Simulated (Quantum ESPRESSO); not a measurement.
# Na2Hg (Immm) in Quantum ESPRESSO: reference runs

Reference runs on Na2Hg: the cell as given.

Program: Quantum ESPRESSO 7.5. These are calculated values, not measurements. Logs are shortened: lines on timing, memory, paths and dates and some standing lists are left out, and cuts for length are marked.

### 1 The structure

Symmetry: Immm, No. 71, orthorhombic system. The conventional cell has a = 3.288 Å, b = 4.303 Å, c = 9.534 Å, α = 90.00°, β = 90.00°, γ = 90.00°. Na (site symmetry mm2) is surrounded by 7 Na at 3.07 to 3.29 Å and 5 Hg at 3.11 to 3.23 Å. Hg (site symmetry mmm) has 10 Na at 3.11 to 3.23 Å and 2 Hg at 3.29 Å as nearest neighbours.

The cell was built by a generator and needn't be a form met in nature.

### 2 Single point, PBE

pw.in reads:

```
&CONTROL
  calculation = 'scf'
  prefix = 'pwscf'
  outdir = './tmp'
  pseudo_dir = './pseudo'
  tprnfor = .true.
  tstress = .true.
  disk_io = 'low'
/
&SYSTEM
  ibrav = 0
  nat = 3
  ntyp = 2
  ecutwfc = 60
  ecutrho = 440
  nbnd = 27
  occupations = 'smearing'
  smearing = 'fd'
  degauss = 0.00367493
/
&ELECTRONS
  conv_thr = 6d-10
  electron_maxstep = 120
  mixing_beta = 0.5
/
ATOMIC_SPECIES
Na    22.9898 na_pbe_v1.5.uspp.F.UPF
Hg   200.5920 Hg_ONCV_PBE-1.0.oncvpsp.upf
CELL_PARAMETERS angstrom
  -1.6440288900    2.1515433800    4.7668893400
   1.6440288900   -2.1515433800    4.7668893400
   1.6440288900    2.1515433800   -4.7668893400
ATOMIC_POSITIONS crystal
Na     0.6610000100    0.6610000100    0.0000000000
Na     0.3389999900    0.3389999900    0.0000000000
Hg     0.0000000000    0.0000000000    0.0000000000
K_POINTS automatic
10 10 10 0 0 0
```

pp_density.in reads:

```
&INPUTPP
  prefix = 'pwscf'
  outdir = './tmp'
  filplot = 'density.dat'
  plot_num = 0
/
&PLOT
  nfile = 1
  filepp(1) = 'density.dat'
  iflag = 3
  output_format = 6
  fileout = 'density.cube'
/
```

pp_potential.in reads:

```
&INPUTPP
  prefix = 'pwscf'
  outdir = './tmp'
  filplot = 'potential.dat'
  plot_num = 11
/
&PLOT
  nfile = 1
  filepp(1) = 'potential.dat'
  iflag = 3
  output_format = 6
  fileout = 'potential.cube'
/
```

Potentials or basis: SSSP 1.3 efficiency PBE.

Command:

```
> OMP_NUM_THREADS=1 pw.x -in pw.in > pw.out
> OMP_NUM_THREADS=1 pp.x -in pp_density.in > pp_density.out
> OMP_NUM_THREADS=1 pp.x -in pp_potential.in > pp_potential.out
```

pw.out:

```text
This program is part of the open-source Quantum ESPRESSO suite
     for quantum simulation of materials; please cite
         "P. Giannozzi et al., J. Phys.:Condens. Matter 21 395502 (2009);
         "P. Giannozzi et al., J. Phys.:Condens. Matter 29 465901 (2017);
         "P. Giannozzi et al., J. Chem. Phys. 152 154105 (2020);
     in publications or presentations arising from this work. More details at

     Message from routine setup:
     using ibrav=0 with symmetry is DISCOURAGED, use correct ibrav instead

     G-vector sticks info
     --------------------
     sticks:   dense  smooth     PW     G-vecs:    dense   smooth      PW
     Sum        3231    1761    595                70991    28619    5727

     Using Slab Decomposition

     bravais-lattice index     =            0
     lattice parameter (alat)  =      10.3600  a.u.
     unit-cell volume          =     455.1465 (a.u.)^3
     number of atoms/cell      =            3
     number of atomic types    =            2
     number of electrons       =        38.00
     number of Kohn-Sham states=           27
     kinetic-energy cutoff     =      60.0000  Ry
     charge density cutoff     =     440.0000  Ry
     scf convergence threshold =      6.0E-10
     mixing beta               =       0.5000
     number of iterations used =            8  plain     mixing
     Exchange-correlation= PBE
                           (   1   4   3   4   0   0   0)

     celldm(1)=  10.359975  celldm(2)=   0.000000  celldm(3)=   0.000000
     celldm(4)=   0.000000  celldm(5)=   0.000000  celldm(6)=   0.000000

     crystal axes: (cart. coord. in units of alat)
               a(1) = (  -0.299881   0.392455   0.869511 )
               a(2) = (   0.299881  -0.392455   0.869511 )
               a(3) = (   0.299881   0.392455  -0.869511 )

     reciprocal axes: (cart. coord. in units 2 pi/alat)
               b(1) = ( -0.000000  1.274030  0.575036 )
               b(2) = (  1.667326  0.000000  0.575036 )
               b(3) = (  1.667326  1.274030  0.000000 )

     PseudoPot. # 1 for Na read from file:
     na_pbe_v1.5.uspp.F.UPF
     Pseudo is Ultrasoft, Zval =  9.0
     Generated by new atomic code, or converted to UPF format
     Using radial grid of  819 points,  5 beta functions with:
                l(1) =   0
                l(2) =   0
                l(3) =   1
                l(4) =   1
                l(5) =   2
     Q(r) pseudized with  8 coefficients,  rinner =    1.250   1.250   1.250
                                                       1.250   1.250

     PseudoPot. # 2 for Hg read from file:
     Hg_ONCV_PBE-1.0.oncvpsp.upf
     Pseudo is Norm-conserving, Zval = 20.0
     Generated using ONCVPSP code by D. R. Hamann
     Using radial grid of 1262 points,  8 beta functions with:
                l(1) =   0
                l(2) =   0
                l(3) =   1
                l(4) =   1
                l(5) =   2
                l(6) =   2
                l(7) =   3
                l(8) =   3

     atomic species   valence    mass     pseudopotential
     Na                9.00    22.98980     Na( 1.00)
     Hg               20.00   200.59200     Hg( 1.00)

      8 Sym. Ops., with inversion, found

   Cartesian axes

     site n.     atom                  positions (alat units)
         1        Na     tau(   1) = (   0.0000000  -0.0000000   1.1494940  )
         2        Na     tau(   2) = (   0.0000000  -0.0000000   0.5895286  )
         3        Hg     tau(   3) = (   0.0000000   0.0000000   0.0000000  )

     number of k points=   171  Fermi-Dirac smearing, width (Ry)=  0.0037

     Number of k-points >= 100: set verbosity='high' to print them.

     Dense  grid:    70991 G-vectors     FFT dimensions: (  72,  72,  72)

     Smooth grid:    28619 G-vectors     FFT dimensions: (  54,  54,  54)

     Initial potential from superposition of free atoms

     starting charge      37.9873, renormalised to      38.0000
     Starting wfcs are   20 randomized atomic wfcs +    7 random wfcs

     Self-consistent Calculation

     iteration #  1     ecut=    60.00 Ry     beta= 0.50
     Davidson diagonalization with overlap
     ethr =  1.00E-02,  avg # of iterations =  5.8

     Threshold (ethr) on eigenvalues was too large:
     Diagonalizing with lowered threshold

     Davidson diagonalization with overlap
     ethr =  1.01E-04,  avg # of iterations =  5.8

     total energy              =    -500.84137087 Ry
     estimated scf accuracy    <       0.04085406 Ry

     iteration #  2     ecut=    60.00 Ry     beta= 0.50
     Davidson diagonalization with overlap
     ethr =  1.08E-04,  avg # of iterations =  2.0

     total energy              =    -500.85231124 Ry
     estimated scf accuracy    <       0.00506272 Ry

     iteration #  3     ecut=    60.00 Ry     beta= 0.50
     Davidson diagonalization with overlap
     c_bands:  1 eigenvalues not converged
     ethr =  1.33E-05,  avg # of iterations =  2.8

     total energy              =    -500.85327956 Ry
     estimated scf accuracy    <       0.00045012 Ry

     iteration #  4     ecut=    60.00 Ry     beta= 0.50
     Davidson diagonalization with overlap
     ethr =  1.18E-06,  avg # of iterations =  3.8

     total energy              =    -500.85331761 Ry
     estimated scf accuracy    <       0.00002299 Ry

     iteration #  5     ecut=    60.00 Ry     beta= 0.50
     Davidson diagonalization with overlap
     ethr =  6.05E-08,  avg # of iterations =  2.8

     total energy              =    -500.85332426 Ry
     estimated scf accuracy    <       0.00000180 Ry

     iteration #  6     ecut=    60.00 Ry     beta= 0.50
     Davidson diagonalization with overlap
     ethr =  4.74E-09,  avg # of iterations =  3.0

     total energy              =    -500.85332534 Ry
     estimated scf accuracy    <       0.00000041 Ry

     iteration #  7     ecut=    60.00 Ry     beta= 0.50
     Davidson diagonalization with overlap
     ethr =  1.09E-09,  avg # of iterations =  2.0

     total energy              =    -500.85332558 Ry
     estimated scf accuracy    <          8.9E-09 Ry

     iteration #  8     ecut=    60.00 Ry     beta= 0.50
     Davidson diagonalization with overlap
     ethr =  2.34E-11,  avg # of iterations =  3.6

     total energy              =    -500.85332562 Ry
     estimated scf accuracy    <          6.5E-10 Ry

     iteration #  9     ecut=    60.00 Ry     beta= 0.50
     Davidson diagonalization with overlap
     ethr =  1.70E-12,  avg # of iterations =  3.6

     End of self-consistent calculation

     Number of k-points >= 100: set verbosity='high' to print the bands.

     the Fermi energy is     8.0990 ev

!    total energy              =    -500.85332563 Ry
     estimated scf accuracy    <          3.0E-10 Ry
     smearing contrib. (-TS)   =      -0.00081788 Ry
     internal energy E=F+TS    =    -500.85250775 Ry

     The total energy is F=E-TS. E is the sum of the following terms:
     one-electron contribution =    -334.00428580 Ry
     hartree contribution      =     170.63579868 Ry
     xc contribution           =     -56.24333671 Ry
     ewald contribution        =    -281.24068392 Ry

     convergence has been achieved in   9 iterations

     Forces acting on atoms (cartesian axes, Ry/au):

     atom    1 type  1   force =     0.00000000   -0.00000000    0.00025993
     atom    2 type  1   force =    -0.00000000   -0.00000000   -0.00025993
     atom    3 type  2   force =     0.00000000    0.00000000    0.00000000

     Total force =     0.000368     Total SCF correction =     0.000004

     Computing stress (Cartesian axis) and pressure

          total   stress  (Ry/bohr**3)                   (kbar)     P=       52.77
   0.00037614  -0.00000000  -0.00000000           55.33       -0.00       -0.00
  -0.00000000   0.00035534  -0.00000000           -0.00       52.27       -0.00
   0.00000000   0.00000000   0.00034470            0.00        0.00       50.71

=------------------------------------------------------------------------------=
   JOB DONE.
=------------------------------------------------------------------------------=
```

pp_density.out:

```text
This program is part of the open-source Quantum ESPRESSO suite
     for quantum simulation of materials; please cite
         "P. Giannozzi et al., J. Phys.:Condens. Matter 21 395502 (2009);
         "P. Giannozzi et al., J. Phys.:Condens. Matter 29 465901 (2017);
         "P. Giannozzi et al., J. Chem. Phys. 152 154105 (2020);
     in publications or presentations arising from this work. More details at

     IMPORTANT: XC functional enforced from input :
     Exchange-correlation= PBE
                           (   1   4   3   4   0   0   0)
     Any further DFT definition will be discarded
     Please, verify this is what you really want

     G-vector sticks info
     --------------------
     sticks:   dense  smooth     PW     G-vecs:    dense   smooth      PW
     Sum        3231    1761    595                70991    28619    5727

     Using Slab Decomposition

     Calling punch_plot, plot_num =   0
     Writing data to file  density.dat
     Reading data from file  density.dat

     Writing data to be plotted to file density.cube
     Plot Type: 3D                     Output format: Gaussian cube

=------------------------------------------------------------------------------=
   JOB DONE.
=------------------------------------------------------------------------------=
```

pp_potential.out:

```text
This program is part of the open-source Quantum ESPRESSO suite
     for quantum simulation of materials; please cite
         "P. Giannozzi et al., J. Phys.:Condens. Matter 21 395502 (2009);
         "P. Giannozzi et al., J. Phys.:Condens. Matter 29 465901 (2017);
         "P. Giannozzi et al., J. Chem. Phys. 152 154105 (2020);
     in publications or presentations arising from this work. More details at

     IMPORTANT: XC functional enforced from input :
     Exchange-correlation= PBE
                           (   1   4   3   4   0   0   0)
     Any further DFT definition will be discarded
     Please, verify this is what you really want

     G-vector sticks info
     --------------------
     sticks:   dense  smooth     PW     G-vecs:    dense   smooth      PW
     Sum        3231    1761    595                70991    28619    5727

     Using Slab Decomposition

     Calling punch_plot, plot_num =  11
     Writing data to file  potential.dat
     Reading data from file  potential.dat

     Writing data to be plotted to file potential.cube
     Plot Type: 3D                     Output format: Gaussian cube

=------------------------------------------------------------------------------=
   JOB DONE.
=------------------------------------------------------------------------------=
```

It took 5.7 min on 1 thread of Intel Xeon Platinum 8488C (Sapphire Rapids), shared host; peak memory 0.5 GiB.

Results:

| Quantity | Value |
| --- | --- |
| Free energy | -6814.4566 eV |
| Pressure | 5.3 GPa |
| Largest force | 0.007 eV/Å |
| Band gap on the k mesh | none (metal or under the smearing width) |

Forces on the atoms (eV/Å):
```
Na   0.000  0.000  0.007
Na   0.000  0.000 -0.007
Hg   0.000  0.000  0.000
```

Stress tensor (GPa, compression positive):
```
5.53 0.00 0.00
0.00 5.23 0.00
0.00 0.00 5.07
```

Levels at points of the mesh, in eV from the Fermi level:
```csv
k point,band 15,band 16,band 17,band 18,band 19,band 20,band 21,band 22,band 23,band 24
"(0.00, 0.00, 0.00)",-7.31,-6.98,-6.95,-6.93,0.58,1.65,2.64,5.44,5.55,5.60
"(0.00, 0.00, -0.50)",-7.29,-7.17,-6.77,-2.50,-0.51,0.51,1.97,3.05,3.95,5.65
"(0.00, -0.50, 0.00)",-7.32,-7.24,-6.93,-3.35,-1.53,1.20,3.00,4.71,6.58,7.67
"(0.00, -0.50, -0.50)",-7.25,-7.02,-6.95,-5.45,-2.53,-0.12,1.68,6.32,8.32,9.02
"(-0.50, -0.50, -0.50)",-7.29,-6.98,-6.95,-6.14,-3.08,1.93,4.15,7.72,7.89,8.49
```

The run has no spin-orbit coupling, so splittings on Hg are missing.
